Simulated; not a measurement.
Theory: DFT PBE, scalar-relativistic, plane waves, PAW. All cells share a 420 eV cutoff and Γ-centred k meshes spaced at most about 0.3 Å⁻¹ (about 0.25 or finer for metals, 2π included). No spin polarisation.

Temperature and zero-point effects are left out.

Compare these two cells of Mg3BeS, each relaxed at this level.

A.

Space group P-6m2 (No. 187). a = 3.952 Å, b = 3.952 Å, c = 7.211 Å, α = 90.00°, β = 90.00°, γ = 120.00°
```json
{"atom": "Mg", "site": "2h", "symmetry": "3m.", "x": "0.3333", "y": "0.6667", "z": "0.2868"}
{"atom": "Mg", "site": "1e", "symmetry": "-6m2", "x": "0.6667", "y": "0.3333", "z": "0.0000"}
{"atom": "Be", "site": "1a", "symmetry": "-6m2", "x": "0.0000", "y": "0.0000", "z": "0.0000"}
{"atom": "S", "site": "1f", "symmetry": "-6m2", "x": "0.6667", "y": "0.3333", "z": "0.5000"}
```

B.

Space group P4mm (No. 99). a = 4.829 Å, b = 4.829 Å, c = 4.984 Å, α = 90.00°, β = 90.00°, γ = 90.00°
```tsv
atom	site	symmetry	x	y	z
Mg	2c	2mm.	0.0000	0.5000	0.4864
Mg	1b	4mm	0.5000	0.5000	0.0455
Be	1b	4mm	0.5000	0.5000	0.5603
S	1a	4mm	0.0000	0.0000	0.2633
```

Question: Which form is favoured at zero pressure, and by what margin per atom?

Answer: A is lower, by 157 meV/atom. A has space group P-6m2 (No. 187), 19.5 Å³/atom and no gap on its mesh; B has space group P4mm (No. 99), 23.3 Å³/atom and no gap. Counting Be or Mg atoms around S (for each partner element, those within 1.25 times its shortest distance or 1.15 times the sum of covalent radii, where it is the nearest in units of that sum or under 1.3), A has S 6 and B has S 4. The denser one is the lower, and pressure would at first widen the difference. Both come from invented guesses. The lowest form computed isn't among them: it has space group P-31m (No. 162), 19.4 Å³/atom and lies 91 meV/atom below the best shown.

Cells relaxed within their symmetry can be saddle points. Some structure types and database cells were kept out of the candidates from the start, so a known form may be missing.
